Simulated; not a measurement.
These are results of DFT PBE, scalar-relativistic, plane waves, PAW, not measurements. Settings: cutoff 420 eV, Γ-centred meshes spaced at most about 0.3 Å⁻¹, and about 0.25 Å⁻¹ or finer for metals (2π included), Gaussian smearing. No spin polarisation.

All energies are static (0 K, no zero-point motion).

Two relaxed structures of SiPbS3:

A.

```
CELL_PARAMETERS angstrom
5.92037 0.00000 0.00000
0.00000 3.67794 0.00000
-0.72927 0.00000 6.27952
ATOMIC_POSITIONS crystal
Si 0.22210 0.50000 0.76105
Pb 0.66165 0.00000 0.54171
S 0.89386 0.50000 0.84983
S 0.27126 0.50000 0.44013
S 0.41113 0.00000 0.90728
```

B.

```
CELL_PARAMETERS angstrom
4.65143 0.00000 0.00000
0.00000 4.65143 0.00000
0.00000 0.00000 4.65143
ATOMIC_POSITIONS crystal
Si 0.00000 0.00000 0.00000
Pb 0.50000 0.50000 0.50000
S 0.00000 0.00000 0.50000
S 0.50000 0.00000 0.00000
S 0.00000 0.50000 0.00000
```

Question: Which form is favoured at zero pressure, and by what margin per atom?

Answer: A is lower, by 0.37 eV/atom. A has space group Pm (No. 6), 27.3 Å³/atom and a gap of 1.42 eV on its mesh; B has the cubic perovskite type, space group Pm-3m (No. 221), 20.1 Å³/atom and no gap. Counting S atoms around Pb and Si (those within 1.25 times the shortest such distance or 1.15 times the sum of covalent radii, 1.27 where that leaves under three; a plus sign parts nearer from farther groups; the shortest distance is added where it exceeds 1.18 times the sum of covalent radii), A has Si 2+2, Pb 5 and B has Si 6, Pb 12 from 3.3 Å. Origin: A, invented, then shaken at random and relaxed again; B, invented.

Weakly bound directions are ill-defined at this level, which has no dispersion term (Pm), and this can change margins and order among such cells. These runs have no spin–orbit coupling, which can matter for Pb. Kohn–Sham gaps at this level usually fall short of measured ones. The missing spin–orbit coupling can work the other way here. The zero gap of Pm-3m may come from the functional, which often closes small gaps. Cells relaxed within their symmetry can be saddle points.
